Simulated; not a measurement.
# Relaxing rhodium (omega (AlB2-type))

These are results of an electronic-structure code, DFT, RPBE, plane waves (420 eV) with PAW, scalar-relativistic, not measurements. The PAW files were generated under PBE, with cores re-solved for the functional.

k-point mesh 9×9×12, Fermi-Dirac smearing 0.1 eV, no spin polarisation. Cell and atoms relax.

Starting structure:

```yaml
crystal:
  lattice:
    - [4.2673781655, 0.0, 0.0]
    - [-2.1336890828, 3.6956578989, 0.0]
    - [0.0, 0.0, 2.6159028155]
  atoms:
    - { symbol: Rh, position: [0.0, 0.0, 0.0] }
    - { symbol: Rh, position: [0.3333333333, 0.6666666667, 0.5] }
    - { symbol: Rh, position: [0.6666666667, 0.3333333333, 0.5] }
hamiltonian:
  xc: rpbe
  pseudopotentials:
    kind: paw
    paw:
      Rh: "pseudopotentials/Rh.paw"
basis:
  ecutwfc: 420
  fft_grid_basis: typed
kpoints:
  mp_grid: { grid: [9, 9, 12], shift: [0, 0, 0] }
magnetization:
  spin_polarized: false
scf:
  occupations: { method: fermi_dirac, width: 0.1 }
relax:
  max_steps: 60
  f_tol: 0.01
  cell: {}
```

What cell does the relaxation end in?

P6/mmm with a = 4.366 Å, c = 2.680 Å (c/a = 0.614); 14.75 Å³ per atom against 13.75 at the start (7.3 %).

How much energy does the relaxation gain?

53.3 meV per atom.

Path of the relaxation (the plane waves are chosen anew near the end, which can shift the energy a little):

```
step  E − E(final) (meV/atom)  V (Å³/atom)  P (GPa)  max force (eV/Å)
   0                    53.34       13.752    18.41             0.000
   1                    22.82       15.466    -9.13             0.000
   2                     1.35       14.852    -1.44             0.000
   3                     0.81       14.741     0.16             0.000
   4                     0.81       14.752     0.00             0.000
   5                     0.00       14.752    -0.03             0.000
```

Timing: the RPBE relaxation behind this (3 atoms in its input) took 6.7 s of wall time on 2 threads (processor not recorded). The program was a development build.
